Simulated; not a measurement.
This is a relaxation of cell and atoms with the program on MgCdTe2, ordered on the zincblende lattice (P-4m2) with 4 atoms a cell; the level of theory is r2SCAN. The starting cell comes from a relaxation with PBE.

```yaml
crystal:
  lattice:
    - [4.6497204155, 0.0, 0.0]
    - [0.0, 4.6497204155, 0.0]
    - [0.0, 0.0, 6.5394448408]
  atoms:
    - { symbol: Mg, position: [0.0, 0.0, 0.0] }
    - { symbol: Te, position: [0.0, 0.5, 0.2439215339] }
    - { symbol: Cd, position: [0.5, 0.5, 0.5] }
    - { symbol: Te, position: [0.5, 0.0, 0.7560784661] }
kpoints:
  mp_grid: { grid: [6, 6, 4] }
hamiltonian:
  xc: r2scan
scf:
  occupations: { method: fermi_dirac, width: 0.02 }
relax:
  f_tol: 0.005
  cell: {}
output:
  write_density: true
  write_potential: true
  elf: true
  volumetric_format: npy
```

The trajectory has 5 recorded frames, each with fractional positions and then forces in eV/Å along x, y and z. The last, and any step after a large change of cell, is solved on a basis re-selected at its cell; pressure is positive in compression.

Step 1: energy 0.0 meV/atom from step 1, largest force component 0.032 eV/Å, pressure -0.90 GPa; a = 4.650 Å, b = 4.650 Å, c = 6.539 Å, α = 90.00°, β = 90.00°, γ = 90.00°
```
Mg 0.0000 0.0000 0.0000     0.000   0.000   0.000
Te 0.0000 0.5000 0.2439     0.000   0.000   0.032
Cd 0.5000 0.5000 0.5000     0.000   0.000   0.000
Te 0.5000 0.0000 0.7561     0.000   0.000  -0.032
```

Q: How does the relaxation go on, and where does it end?

A:
Step 2: energy -1.9 meV/atom from step 1, largest force component 0.072 eV/Å, pressure +0.45 GPa; a = 4.596 Å, b = 4.596 Å, c = 6.463 Å, α = 90.00°, β = 90.00°, γ = 90.00°
```
Mg 0.0000 0.0000 0.0000     0.000   0.000   0.000
Te 0.0000 0.5000 0.2456     0.000   0.000  -0.072
Cd 0.5000 0.5000 0.5000     0.000   0.000   0.000
Te 0.5000 0.0000 0.7544     0.000   0.000   0.072
```

Step 3: energy -2.5 meV/atom from step 1, largest force component 0.020 eV/Å, pressure -0.01 GPa; a = 4.612 Å, b = 4.612 Å, c = 6.487 Å, α = 90.00°, β = 90.00°, γ = 90.00°
```
Mg 0.0000 0.0000 0.0000     0.000   0.000   0.000
Te 0.0000 0.5000 0.2439     0.000   0.000   0.020
Cd 0.5000 0.5000 0.5000     0.000   0.000   0.000
Te 0.5000 0.0000 0.7561     0.000   0.000  -0.020
```

Step 4: energy -2.6 meV/atom from step 1, largest force component 0.001 eV/Å, pressure 0.00 GPa; a = 4.613 Å, b = 4.613 Å, c = 6.486 Å, α = 90.00°, β = 90.00°, γ = 90.00°
```
Mg 0.0000 0.0000 0.0000     0.000   0.000   0.000
Te 0.0000 0.5000 0.2443     0.000   0.000  -0.001
Cd 0.5000 0.5000 0.5000     0.000   0.000   0.000
Te 0.5000 0.0000 0.7557     0.000   0.000   0.001
```

Step 5: energy -2.4 meV/atom from step 1, largest force component 0.001 eV/Å, pressure 0.00 GPa; a = 4.613 Å, b = 4.613 Å, c = 6.486 Å, α = 90.00°, β = 90.00°, γ = 90.00°
```
Mg 0.0000 0.0000 0.0000     0.000   0.000   0.000
Te 0.0000 0.5000 0.2443     0.000   0.000  -0.001
Cd 0.5000 0.5000 0.5000     0.000   0.000   0.000
Te 0.5000 0.0000 0.7557     0.000   0.000   0.001
```

In 4 steps the volume changed by -2.4 %; between the first SCF and the last, each on a basis chosen for its cell, the energy fell by 2.4 meV an atom. At the end: space group P-4m2 (No. 115), tetragonal; a = 4.613 Å, c = 6.486 Å in the conventional setting, 34.50 Å³ an atom. Mg has 4 Te at 2.80 Å; Te has 2 Mg at 2.80 Å and 2 Cd at 2.84 Å; Cd has 4 Te at 2.84 Å.

Run as `dft run input.yaml --threads 2 --pin off --max-ram 2211MiB --backend cpu --events-out ev --progress --plain --runs-dir out`.

(Calculated; spin-unpolarised; the phase may be known or hypothetical.)

Wall-clock times with 4 atoms in the input: PBE band structure, 7.6 s; PBE relaxation, 16 s; r2SCAN relaxation, 34 s. They ran on 2 threads (processor not recorded). This isn't a like-for-like benchmark. The program was a development build.
